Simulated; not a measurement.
In PrN (rock salt type) the Pr atom of the primitive cell, with all its periodic images, is moved by 0.02 Å along x.

```
CELL_PARAMETERS angstrom
0.00000 2.58250 2.58250
2.58250 0.00000 2.58250
2.58250 2.58250 0.00000
ATOMIC_POSITIONS crystal
Pr 0.99613 0.00387 0.00387
N 0.50000 0.50000 0.50000
```

Theory: PBE, plane waves, PAW datasets (generated soft set 1) in a development build.

Cutoff 420 eV; k-mesh 8×8×8 Γ-centred; Fermi–Dirac smearing of 0.1 eV; no spin polarisation; no spin–orbit coupling.

Question: What force results, and what does it mean for the zone-centre vibration?

Answer: The force on it along the displacement is -0.0326 eV/Å, a force constant of 1.63 eV/Å². The cell stands under a pressure of -11.3 GPa, which shifts the constant from its value at the relaxed volume. With the reduced mass of 12.74 u the zone-centre optical mode lies at 187 cm⁻¹ (5.59 THz) in this finite-step estimate.

```json
{"atom": "Pr1", "Fx (eV/Å)": "-0.0326", "Fy (eV/Å)": "0.0000", "Fz (eV/Å)": "0.0000"}
{"atom": "N2", "Fx (eV/Å)": "0.0326", "Fy (eV/Å)": "0.0000", "Fz (eV/Å)": "0.0000"}
```

The k-mesh is modest, so these values aren't fully converged in k. The open f shell is treated without spin here, so this is a model state and not the ground state.
